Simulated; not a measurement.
Method: DFT PBE, scalar-relativistic, plane waves, PAW. All cells share a 420 eV cutoff and Γ-centred k meshes spaced at most about 0.3 Å⁻¹ (2π included). No spin polarisation.

Temperature and zero-point effects are left out.

Compare these two cells of Y2Al3N5, each relaxed at this level.

A.

Space group I4/mmm (No. 139). a = 3.248 Å, b = 3.248 Å, c = 21.907 Å, α = 90.00°, β = 90.00°, γ = 90.00°
```csv
atom,site,symmetry,x,y,z
Y,4e,4mm,0.5000,0.5000,0.3952
Al,2b,4/mmm,0.5000,0.5000,0.0000
Al,4e,4mm,0.5000,0.5000,0.2046
N,2a,4/mmm,0.0000,0.0000,0.0000
N,4e,4mm,0.5000,0.5000,0.1038
N,4e,4mm,0.0000,0.0000,0.2087
```

B.

Space group I4/mmm (No. 139). a = 3.278 Å, b = 3.278 Å, c = 21.466 Å, α = 90.00°, β = 90.00°, γ = 90.00°
```csv
atom,site,symmetry,x,y,z
Y,4e,4mm,0.5000,0.5000,0.3102
Al,4e,4mm,0.0000,0.0000,0.4109
Al,2a,4/mmm,0.0000,0.0000,0.0000
N,4e,4mm,0.5000,0.5000,0.4133
N,2b,4/mmm,0.5000,0.5000,0.0000
N,4e,4mm,0.5000,0.5000,0.1871
```

Question: Which placement of the atoms is lower in energy, and by how much?

Answer: B is lower, by 121 meV/atom. The two share one framework of sites and differ in which element sits where. A has Y and Al ordered on rock salt sites, space group I4/mmm (No. 139), 11.6 Å³/atom and a gap of 0.99 eV on its mesh; B has Y and Al ordered on rock salt sites, space group I4/mmm (No. 139), 11.5 Å³/atom and a gap of 0.39 eV. Counting N atoms around Al and Y (those within 1.25 times the shortest such distance or 1.15 times the sum of covalent radii, 1.27 where that leaves under three; a plus sign parts nearer from farther groups; the shortest distance is added where it exceeds 1.18 times the sum of covalent radii; a slash parts the counts of unlike sites), A has Y 6, Al 1+5/6 from 2.3 Å and B has Y 5+1, Al 1+1+4/2+4. Both come from invented guesses.

Kohn–Sham gaps at this level usually fall short of measured ones. Cells relaxed within their symmetry can be saddle points.
